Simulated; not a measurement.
# The perfect armchair MoS2 nanoribbon (N = 8, bare edges)

Aim: is the armchair MoS2 nanoribbon (N = 8, bare edges) a metal or a semiconductor?

Main program and level: unnamed code; DFT PBE, plane waves, PAW; relaxation of a wire's period, in the first sound run; inputs show where later runs differ.

### Step 1. Starting point

The cell holds 24 atoms: 8 Mo and 16 S. Cell: a = 18.130 Å, b = 10.120 Å, c = 5.508 Å, α = 90.0°, β = 90.0°, γ = 90.0°. Vacuum lies along a and b. The structure's axis is c.

### Step 2. Relaxation of atoms and period

Band widths follow the bond lengths, so the wire is relaxed first. The atoms and the third cell vector are free; the box across stays fixed as vacuum. Moments are seeded so that a magnetic state can form if it lies lower. A Fermi-Dirac smearing is set since the result may be a metal. The pressure printed is a third of the stress's trace over the whole box, vacuum included; only the stress along the axis is relaxed.

input.yaml reads:

```yaml
crystal:
  lattice:
    - [18.13, 0.0, 0.0]
    - [0.0, 10.12, 0.0]
    - [0.0, 0.0, 5.5079215681]
  atoms:
    - { symbol: Mo, position: [0.193050193, 0.5, 0.0], spin: 0.3 }
    - { symbol: Mo, position: [0.368450083, 0.5, 0.0] }
    - { symbol: Mo, position: [0.543849972, 0.5, 0.0] }
    - { symbol: Mo, position: [0.719249862, 0.5, 0.0] }
    - { symbol: S, position: [0.193050193, 0.654150198, 0.333333333] }
    - { symbol: S, position: [0.193050193, 0.345849802, 0.333333333] }
    - { symbol: S, position: [0.368450083, 0.654150198, 0.333333333] }
    - { symbol: S, position: [0.368450083, 0.345849802, 0.333333333] }
    - { symbol: S, position: [0.543849972, 0.654150198, 0.333333333] }
    - { symbol: S, position: [0.543849972, 0.345849802, 0.333333333] }
    - { symbol: S, position: [0.719249862, 0.654150198, 0.333333333] }
    - { symbol: S, position: [0.719249862, 0.345849802, 0.333333333] }
    - { symbol: Mo, position: [0.280750138, 0.5, 0.5] }
    - { symbol: Mo, position: [0.456150028, 0.5, 0.5] }
    - { symbol: Mo, position: [0.631549917, 0.5, 0.5] }
    - { symbol: Mo, position: [0.806949807, 0.5, 0.5], spin: 0.3 }
    - { symbol: S, position: [0.280750138, 0.654150198, 0.833333333] }
    - { symbol: S, position: [0.280750138, 0.345849802, 0.833333333] }
    - { symbol: S, position: [0.456150028, 0.654150198, 0.833333333] }
    - { symbol: S, position: [0.456150028, 0.345849802, 0.833333333] }
    - { symbol: S, position: [0.631549917, 0.654150198, 0.833333333] }
    - { symbol: S, position: [0.631549917, 0.345849802, 0.833333333] }
    - { symbol: S, position: [0.806949807, 0.654150198, 0.833333333] }
    - { symbol: S, position: [0.806949807, 0.345849802, 0.833333333] }
magnetization:
  spin_polarized: true
kpoints:
  mp_grid: { grid: [1, 1, 15] }
scf:
  occupations: { method: fermi_dirac, width: 0.05 }
hamiltonian:
  xc: pbe
relax:
  cell: { fix: [a, b, alpha, beta, gamma] }
  max_steps: 45
  f_tol: 0.03
```

Command:

```bash
$ dft run input.yaml --threads 4 --pin off --max-ram 16384MiB --backend cpu --events-out ev --progress --plain --runs-dir out
```

Numbers of over 12 decimals in the logs are rounded to 6 here.

What it wrote:

```text
Engine: dft, aarch64-unknown-linux-gnu
Pseudopotentials: kind: paw
Pseudopotential: Mo, paw, valence charge 14, recommended cutoff 420 eV (normal), Mo.paw
Pseudopotential: S, paw, valence charge 6, recommended cutoff 420 eV (normal), S.paw
Functional definition: PBE
  parameter kappa = 0.804
  parameter beta = 0.066725
  exchange = pbe_x(kappa = kappa, mu = beta*pi^2/3)
  correlation = pbe_c(beta = beta)
Crystal: 24 atoms, lattice volume = 1010.569 Å³
Basis set: ecut = 420 eV, 19767 PW (Γ), exchange–correlation on 250×144×80 points (8 copies of the dense FFT grid, shifted against one another)
Bands: 129, of which v1, the nominal top of the filled ones, is band 104 counted from 1 (103 counted from 0)
Symmetry: 4 space group operations
Space group: Pmc21 (ITA 26), of the structure as read, at distance tolerance 1.0e-4 Å
Magnetic group: BNS 26.66 (UNI 164), of the structure as read, at distance tolerance 1.0e-4 Å
k-points: 8 of 15 (time reversal used)
Non-local potential: Mo, projectors of the file, l = 0: 3, l = 1: 2, l = 2: 2, l = 3: 1
Non-local potential: S, projectors of the file, l = 0: 2, l = 1: 2, l = 2: 2
PAW form: soft (Blöchl's): semilocal exchange-correlation on the pseudo side does not see the compensation charge
PAW one-centre angular grid: Mo, 590 points (default); XC on 64 Gauss nodes
PAW one-centre angular grid: S, 110 points (default); XC on 64 Gauss nodes
Initial density: superposition of atomic densities (neutral atoms: chi_scale 0, normalization atom)
Starting moments: Σ|m| = 0.6 μB on 2 of 24 sites
Initial wavefunctions: pseudopotential atomic-orbital guess
Functional: x = pbe(κ = 0.804, μ = 0.219515), c = pbe(β = 0.066725)
SCF iter   1: F=—  HF=-54106.563440 eV  |F-HF|=—  |Δ(HF+E_count)|=         —  Δρ=3.01e-2 (↑3.01e-2 ↓2.95e-2)  dr2=6.15e1  dr2_m=8.51e-3  M=0.150 μB ∫|m|=0.546 μB  β_m=0.30  ethr=3.10e-3  ⟨swp⟩=8.2  Hψ=9524  notcnv=0
Mixer restart at iter 1: flushing history
preconditioner: auto → LDOS  [metal: Δε(μ)=0.041 eV  Ē_g=8.053 eV  σ=0.050 eV  W_gap=0.20  n_scr=148 (ndim 8)  ℏωp=14.0 eV  f_vac=0.485  D(μ)=2.74/eV (n_scr^D=6)]
spin=Collinear: LDOS preconditioning applied to the charge; magnetization (m = ρ↑ − ρ↓) channel mixes plain (no charge-response kernel on spin).
SCF iter   2: F=—  HF=-54095.850707 eV  |F-HF|=—  |Δ(HF+E_count)|=    1.07e1  Δρ=1.20e-2 (↑1.20e-2 ↓1.16e-2)  dr2=1.23e1  dr2_m=5.87e-3  M=0.028 μB ∫|m|=0.565 μB  β_m=0.30  ethr=3.10e-3  ⟨swp⟩=3.1  Hψ=4642  notcnv=0  defer=184
preconditioner: auto → Resta (q_TF=auto, 2.096 Å⁻¹)  ε∞=4.8  [insulator: Δε(μ)=0.280 eV  Ē_g=7.211 eV  σ=0.050 eV  W_gap=0.88  n_scr=148 (ndim 8)  ℏωp=14.0 eV  f_vac=0.492  D(μ)=0.66/eV (n_scr^D=0)  ε∞_Penn≈4.8  vacuum switching on, ρ_ref=3.8e-3 e/Å³]
spin=Collinear: Resta preconditioning applied to the charge; magnetization (m = ρ↑ − ρ↓) channel mixes plain (no charge-response kernel on spin).
SCF iter   3: F=—  HF=-54094.586934 eV  |F-HF|=—  |Δ(HF+E_count)|=    1.26e0  Δρ=7.90e-3 (↑7.90e-3 ↓7.84e-3)  dr2=2.90e0  dr2_m=2.93e-3  M=0.052 μB ∫|m|=0.535 μB  β_m=0.41  ethr=3.10e-3  ⟨swp⟩=3.6  Hψ=3437  notcnv=0  defer=132
SCF iter   4: F=—  HF=-54094.128210 eV  |F-HF|=—  |Δ(HF+E_count)|=   4.59e-1  Δρ=4.66e-3 (↑4.66e-3 ↓4.55e-3)  dr2=1.54e0  dr2_m=1.36e-3  M=0.050 μB ∫|m|=0.476 μB  β_m=0.44  ethr=1.39e-3  ⟨swp⟩=3.5  Hψ=3006  notcnv=0  defer=132
SCF iter   5: F=—  HF=-54093.956975 eV  |F-HF|=—  |Δ(HF+E_count)|=   1.71e-1  Δρ=2.19e-3 (↑2.19e-3 ↓2.13e-3)  dr2=3.55e-1  dr2_m=6.93e-4  M=0.032 μB ∫|m|=0.425 μB  β_m=0.42  ethr=7.38e-4  ⟨swp⟩=3.4  Hψ=3564  notcnv=0  defer=156
SCF iter   6: F=—  HF=-54093.928267 eV  |F-HF|=—  |Δ(HF+E_count)|=   2.87e-2  Δρ=8.21e-4 (↑7.69e-4 ↓8.21e-4)  dr2=3.40e-2  dr2_m=4.18e-4  M=0.035 μB ∫|m|=0.377 μB  β_m=0.49  ethr=1.70e-4  ⟨swp⟩=2.1  Hψ=2819  notcnv=0  defer=156
SCF iter   7: F=—  HF=-54093.932701 eV  |F-HF|=—  |Δ(HF+E_count)|=         —  Δρ=6.17e-4 (↑6.17e-4 ↓5.08e-4)  dr2=1.21e-2  dr2_m=1.63e-3  M=0.015 μB ∫|m|=0.234 μB  β_m=0.49  ethr=1.64e-5  ⟨swp⟩=2.0  Hψ=2813  notcnv=0  defer=156
SCF iter   8: F=—  HF=-54093.933476 eV  |F-HF|=—  |Δ(HF+E_count)|=   7.76e-4  Δρ=3.83e-4 (↑3.83e-4 ↓3.10e-4)  dr2=3.39e-3  dr2_m=7.80e-4  M=0.011 μB ∫|m|=0.184 μB  β_m=0.75  ethr=5.82e-6  ⟨swp⟩=1.8  Hψ=2738  notcnv=0  defer=156
SCF iter   9: F=—  HF=-54093.934546 eV  |F-HF|=—  |Δ(HF+E_count)|=   1.07e-3  Δρ=2.48e-4 (↑2.48e-4 ↓2.33e-4)  dr2=4.64e-3  dr2_m=1.44e-4  M=0.006 μB ∫|m|=0.093 μB  β_m=0.60  ethr=1.63e-6  ⟨swp⟩=2.0  Hψ=3353  notcnv=0  defer=156
SCF iter  10: F=—  HF=-54093.934181 eV  |F-HF|=—  |Δ(HF+E_count)|=   3.65e-4  Δρ=1.30e-4 (↑1.17e-4 ↓1.30e-4)  dr2=6.10e-4  dr2_m=7.67e-5  M=0.004 μB ∫|m|=0.074 μB  β_m=0.60  ethr=1.63e-6  ⟨swp⟩=2.0  Hψ=2802  notcnv=0  defer=156
SCF iter  11: F=—  HF=-54093.934196 eV  |F-HF|=—  |Δ(HF+E_count)|=   1.54e-5  Δρ=5.87e-5 (↑5.87e-5 ↓5.71e-5)  dr2=2.10e-5  dr2_m=2.82e-5  M=0.003 μB ∫|m|=0.045 μB  β_m=0.80  ethr=2.93e-7  ⟨swp⟩=2.0  Hψ=2607  notcnv=0  defer=156
SCF iter  12: F=—  HF=-54093.934254 eV  |F-HF|=—  |Δ(HF+E_count)|=   5.83e-5  Δρ=4.06e-5 (↑3.29e-5 ↓4.06e-5)  dr2=4.13e-5  dr2_m=8.61e-6  M=0.001 μB ∫|m|=0.025 μB  β_m=0.83  ethr=1.01e-8  ⟨swp⟩=3.0  Hψ=4074  notcnv=0  defer=156
SCF iter  13: F=—  HF=-54093.934270 eV  |F-HF|=—  |Δ(HF+E_count)|=   1.54e-5  Δρ=2.72e-5 (↑2.42e-5 ↓2.72e-5)  dr2=6.95e-5  dr2_m=1.74e-6  M=0.001 μB ∫|m|=0.011 μB  β_m=0.68  ethr=1.01e-8  ⟨swp⟩=2.0  Hψ=3708  notcnv=0  defer=156
SCF iter  14: F=—  HF=-54093.934266 eV  |F-HF|=—  |Δ(HF+E_count)|=   4.23e-6  Δρ=1.01e-5 (↑9.74e-6 ↓1.01e-5)  dr2=7.62e-6  dr2_m=4.36e-7  M=0.000 μB ∫|m|=0.005 μB  β_m=0.68  ethr=1.01e-8  ⟨swp⟩=2.0  Hψ=2951  notcnv=0  defer=156
SCF iter  15: F=—  HF=-54093.934266 eV  |F-HF|=—  |Δ(HF+E_count)|=   4.99e-7  Δρ=7.13e-6 (↑7.13e-6 ↓6.84e-6)  dr2=3.10e-6  dr2_m=1.79e-7  M=0.000 μB ∫|m|=0.003 μB  β_m=0.68  ethr=3.66e-9  ⟨swp⟩=2.0  Hψ=2784  notcnv=0  defer=156
SCF iter  16: F=—  HF=-54093.934266 eV  |F-HF|=—  |Δ(HF+E_count)|=   4.92e-8  Δρ=3.49e-6 (↑2.60e-6 ↓3.49e-6)  dr2=1.73e-7  dr2_m=6.85e-8  M=0.000 μB ∫|m|=0.002 μB  β_m=0.78  ethr=1.49e-9  ⟨swp⟩=2.0  Hψ=2830  notcnv=0  defer=156
SCF iter  17: F=—  HF=-54093.934266 eV  |F-HF|=—  |Δ(HF+E_count)|=   1.04e-7  Δρ=1.94e-6 (↑1.94e-6 ↓1.62e-6)  dr2=9.86e-8  dr2_m=1.90e-8  M=0.000 μB ∫|m|=0.001 μB  β_m=0.74  ethr=8.34e-11  ⟨swp⟩=2.6  Hψ=3906  notcnv=0  defer=156
SCF iter  18: F=—  HF=-54093.934266 eV  |F-HF|=—  |Δ(HF+E_count)|=   3.39e-8  Δρ=8.30e-7 (↑8.30e-7 ↓7.37e-7)  dr2=5.80e-9  dr2_m=5.00e-9  M=0.000 μB ∫|m|=0.001 μB  β_m=0.84  ethr=4.74e-11  ⟨swp⟩=2.1  Hψ=3785  notcnv=0  defer=156
[...]
spin=Collinear: Resta preconditioning applied to the charge; magnetization (m = ρ↑ − ρ↓) channel mixes plain (no charge-response kernel on spin).
SCF iter   2: F=—  HF=-54094.660368 eV  |F-HF|=—  |Δ(HF+E_count)|=   4.15e-4  Δρ=1.48e-6 (↑1.48e-6 ↓1.47e-6)  dr2=8.41e-8  dr2_m=2.72e-13  M=0.000 μB ∫|m|=0.000 μB  β_m=0.49  ethr=4.26e-11  ⟨swp⟩=3.1  Hψ=5296  notcnv=0
SCF iter   3: F=—  HF=-54094.660368 eV  |F-HF|=—  |Δ(HF+E_count)|=   1.98e-9  Δρ=1.10e-6 (↑1.10e-6 ↓1.10e-6)  dr2=4.78e-8  dr2_m=1.86e-13  M=0.000 μB ∫|m|=0.000 μB  β_m=0.43  ethr=4.04e-11  ⟨swp⟩=2.0  Hψ=2872  notcnv=0
SCF iter   4: F=—  HF=-54094.660368 eV  |F-HF|=—  |Δ(HF+E_count)|=   1.22e-9  Δρ=1.94e-7 (↑1.94e-7 ↓1.94e-7)  dr2=8.66e-10  dr2_m=6.39e-14  M=0.000 μB ∫|m|=0.000 μB  β_m=0.55  ethr=2.30e-11  ⟨swp⟩=1.4  Hψ=2082  notcnv=0
SCF iter   5: F=—  HF=-54094.660368 eV  |F-HF|=—  |Δ(HF+E_count)|=  5.82e-10  Δρ=7.84e-8 (↑7.84e-8 ↓7.82e-8)  dr2=5.25e-10  dr2_m=2.32e-14  M=0.000 μB ∫|m|=0.000 μB  β_m=0.54  ethr=1.00e-12  ⟨swp⟩=2.0  Hψ=2984  notcnv=0
SCF iter   6: F=—  HF=-54094.660368 eV  |F-HF|=—  |Δ(HF+E_count)|=  5.82e-11  Δρ=6.48e-8 (↑6.48e-8 ↓6.41e-8)  dr2=4.04e-10  dr2_m=1.10e-14  M=0.000 μB ∫|m|=0.000 μB  β_m=0.51  ethr=1.00e-12  ⟨swp⟩=1.1  Hψ=2066  notcnv=0
SCF iter   7: F=-54094.660368 eV  HF=-54094.660368 eV  |F-HF|=2.04e-10  |Δ(HF+E_count)|=  2.18e-11  Δρ=4.34e-8 (↑4.34e-8 ↓4.34e-8)  dr2=2.12e-10  dr2_m=5.47e-15  M=0.000 μB ∫|m|=0.000 μB  ethr=1.00e-12  ⟨swp⟩=2.4  Hψ=5789  notcnv=0
the starting moments were not kept: the SCF closed with an absolute magnetisation of 4.6e-7 μB, where they sum to 0.6 μB in size (2 sites). That is at most 0.1 of that sum. Measured as dr2_m measures the in/out step, that magnetisation stands 6.0e-15 eV from none, at or under the dr2_threshold of 2.4e-10 eV: it is no larger than a step whose dr2_m would equal this threshold.
SCF 7 converged in 7 iterations: F = -54094.660368 eV  dr2 = 2.12e-10
relax step   7: F+E_penalty+E_count = -54094.66036832 eV  Δ(F+E_penalty+E_count) = +3.042e-4 eV  max|allowed force component| = 2.044e-2 eV/Å  Δτ_max = 0.0000 Å  P = +0.015 GPa  Ω = 1003.793 Å³  fix = [a, b, alpha, beta, gamma]  reactions: a -0.015, b +0.046 GPa  stress off target by 1.36e-2 GPa on what of the cell is left free  SCF on the basis re-selected at this cell (its energy is not comparable with the rows above)  (7 SCF iters)
basis re-selected at this cell: Δ(F+E_penalty+E_count) = +3.042e-4 eV, ΔP = +0.000 GPa vs the last step (what re-selecting the basis moved, of the pressure what is left beyond the Pulay correction that the steps carried, after the strain that the cell walked since its last selection, with what the two solves' SCF thresholds leave and, on support functions, any second-order correction that the steps lacked; it is no m [...]
SCF converged after 7 iterations
Magnetization: 0.0000 μB (104.0000 up, 104.0000 down)
Absolute magnetization: 0.0000 μB (∫|ρ↑−ρ↓|, with the PAW one-centre terms)
Spin contamination: 0.0000 ħ² per cell (⟨S²⟩ above its minimum at these occupations)
Per-site moments (μB) at R_I (Å): [(-5.57486220535119e-9, 0.943316), (-2.3935601673633777e-8, 0.993764), (3.4739160893475142e-9, 0.992053), (4.4009960189987805e-8, 0.979426), (-7.876334758139173e-9, 0.943316), (-7.876334776456496e-9, 0.943316), (-2.7588408539541767e-9, 0.995385), (-2.7588408811542496e-9, 0.995385), (3.397879139004397e-10, 0.992053), (3.397878770110485e-10, 0.992053), (2.3642383461810775e-9, 0.979426) [...]
Free energy (F): -54094.660368 eV
Harris-Foulkes:  -54094.660368 eV  (|F-HF|=2.04e-10)
Internal energy: -54094.656159 eV  (E = F + TS)
E sigma→0 (E₀):  -54094.658263 eV
Entropy (-TS):   -0.004210 eV (-0.175 meV/atom)
Fermi energy:    1.602827 eV
--- Per-component energies (eV) ---
  E_band       = -3117.830149
  E_kinetic    = 5233.343575
  E_local      = -58964.069582  (includes V_loc(G=0)·N_el)
  E_nonlocal   = 1596.621103
  E_hartree    = 26734.217581
  E_xc         = -3017.081728
  E_vxc        = -3224.527117  (∫ρ·V_xc dr)
  E_paw        = -35212.895177  (= ΣΔE_a)
  E_vpaw       = -1227.633588  (= ΣTr[D̂ρ^β])
  E_aug_tail   = 0.000342  (compensation charges beyond the density's cutoff)
  E_ewald      = 9535.207728
  E_smearing   = -0.004210  (= −TS)
  E_closure    = 0.000000  (closes the sum)
  Σ components = -54094.660368   (vs F -54094.660368, Δ=0.00e0)
--- Forces (eV/Å), atoms counted from 1 ---
  atom   1  Mo     0.02044223     0.00000000    -0.01928436
  atom   2  Mo     0.00028278     0.00000000    -0.00031286
  atom   3  Mo     0.00103399     0.00000000    -0.00304709
  atom   4  Mo    -0.00799246    -0.00000000     0.00853224
  atom   5  S     -0.00825379     0.00882626     0.01110558
  atom   6  S     -0.00825379    -0.00882626     0.01110558
  atom   7  S     -0.00434855    -0.00197871     0.00106550
  atom   8  S     -0.00434855     0.00197871     0.00106550
  atom   9  S     -0.00409913    -0.00173424     0.00007632
  atom  10  S     -0.00409913     0.00173424     0.00007632
  atom  11  S      0.00179658    -0.00285177    -0.00519327
  atom  12  S      0.00179658     0.00285177    -0.00519327
  atom  13  Mo     0.00799246    -0.00000000     0.00853224
  atom  14  Mo    -0.00103399     0.00000000    -0.00304709
  atom  15  Mo    -0.00028278     0.00000000    -0.00031286
  atom  16  Mo    -0.02044223     0.00000000    -0.01928436
  atom  17  S     -0.00179658    -0.00285177    -0.00519327
  atom  18  S     -0.00179658     0.00285177    -0.00519327
  atom  19  S      0.00409913    -0.00173424     0.00007632
  atom  20  S      0.00409913     0.00173424     0.00007632
  atom  21  S      0.00434855    -0.00197871     0.00106550
  atom  22  S      0.00434855     0.00197871     0.00106550
  atom  23  S      0.00825379     0.00882626     0.01110558
  atom  24  S      0.00825379    -0.00882626     0.01110558
  max |Σ_I F_I| component: 7.65e-6 eV/Å
--- Stress (GPa, compression-positive) ---
       -0.014768       0.000000       0.000000
        0.000000       0.046428      -0.000000
        0.000000      -0.000000       0.013564
  P = ⅓ Tr σ = 0.0151 GPa (0.151 kbar)
--- Relaxed structure (6 steps of the walk, 6 accepted, 1 SCFs on fresh bases) ---
  F+E_penalty+E_count = -54094.66036832 eV   max|allowed force component| = 2.044e-2 eV/Å   (the final SCF, on the basis selected at the relaxed cell)
  cell:  # Å, volume = 1003.7925 Å³
    - [18.13, 0, 0]
    - [0, 10.12, 0]
    - [0, 0, 5.470987]
  atoms:
    - { symbol: Mo, position: [0.202310, 0.5, 0.021607] }
    - { symbol: Mo, position: [0.368109, 0.5, -0.00617097] }
    - { symbol: Mo, position: [0.543856, 0.5, 0.000571897] }
    - { symbol: Mo, position: [0.724434, 0.5, 0.00835783] }
    - { symbol: S, position: [0.187932, 0.653691, 0.324303] }
    - { symbol: S, position: [0.187932, 0.346309, 0.324303] }
    - { symbol: S, position: [0.366117, 0.651430, 0.334465] }
    - { symbol: S, position: [0.366117, 0.348570, 0.334465] }
    - { symbol: S, position: [0.543434, 0.655101, 0.333624] }
    - { symbol: S, position: [0.543434, 0.344899, 0.333624] }
    - { symbol: S, position: [0.718892, 0.657943, 0.328758] }
    - { symbol: S, position: [0.718892, 0.342057, 0.328758] }
    - { symbol: Mo, position: [0.275566, 0.5, 0.508358] }
    - { symbol: Mo, position: [0.456144, 0.5, 0.500572] }
    - { symbol: Mo, position: [0.631891, 0.5, 0.493829] }
    - { symbol: Mo, position: [0.797690, 0.5, 0.521607] }
    - { symbol: S, position: [0.281108, 0.657943, 0.828758] }
    - { symbol: S, position: [0.281108, 0.342057, 0.828758] }
    - { symbol: S, position: [0.456566, 0.655101, 0.833624] }
    - { symbol: S, position: [0.456566, 0.344899, 0.833624] }
    - { symbol: S, position: [0.633883, 0.651430, 0.834465] }
    - { symbol: S, position: [0.633883, 0.348570, 0.834465] }
    - { symbol: S, position: [0.812068, 0.653691, 0.824303] }
    - { symbol: S, position: [0.812068, 0.346309, 0.824303] }
```

Run time: 13 min. Hardware: 4 threads of Arm Neoverse V1, shared host; peak memory 3.3 GiB; 50 min of CPU time.

Step by step:

```
step  energy less that of the first step (eV)  largest force component (eV/Å)  pressure (GPa)  volume (Å³)
   1                                   0.0000                          1.8878           -0.93      1010.57
   2                                  -0.6399                          0.7500            0.29      1000.25
   3                                  -0.7041                          0.2780            0.02      1003.28
   4                                  -0.7223                          0.1609            0.03      1002.74
   5                                  -0.7258                          0.0364           -0.01      1003.78
   6                                  -0.7264                          0.0205            0.01      1003.79
  7*                                  -0.7261                          0.0204            0.02      1003.79
```

Relaxation steps marked * repeat the geometry before them on a plane-wave basis chosen anew for their cell, so energy and pressure can jump there.

Forces are held to the 4 operations that the run works with; a distortion that breaks them can't arise in this run.

```
cell as run  before  after  change
      c (Å)   5.508  5.471  -0.7 %
```

The atoms that moved most (Å, along periodic axes as changes of fractional coordinates times the final cell, across vacuum about the mean position):

```
atom      dx      dy      dz  length
Mo16  -0.168   0.000   0.118   0.205
 Mo1   0.168   0.000   0.118   0.205
  S6  -0.093   0.005  -0.049   0.105
  S5  -0.093  -0.005  -0.049   0.105
 S24   0.093   0.005  -0.049   0.105
 S23   0.093  -0.005  -0.049   0.105
Mo13  -0.094   0.000   0.046   0.105
 Mo4   0.094   0.000   0.046   0.105
```

This step gave:

```
energy at zero smearing    : -54094.6583 eV
cell length along the wire : 5.471 Å
```

The cell's length comes to 5.471 Å with no moment.

(Continued in part 2 of 3.)

[Logs are printed without paths, hosts, clocks, repeated set-up lines and the standing remarks that a program may print on its own settings, such as how far it seeks lower states.]

[Hosts, paths, dates, database ids (printed as entryN), source tags and the programs' standing remarks are cut or masked in the printed files.]
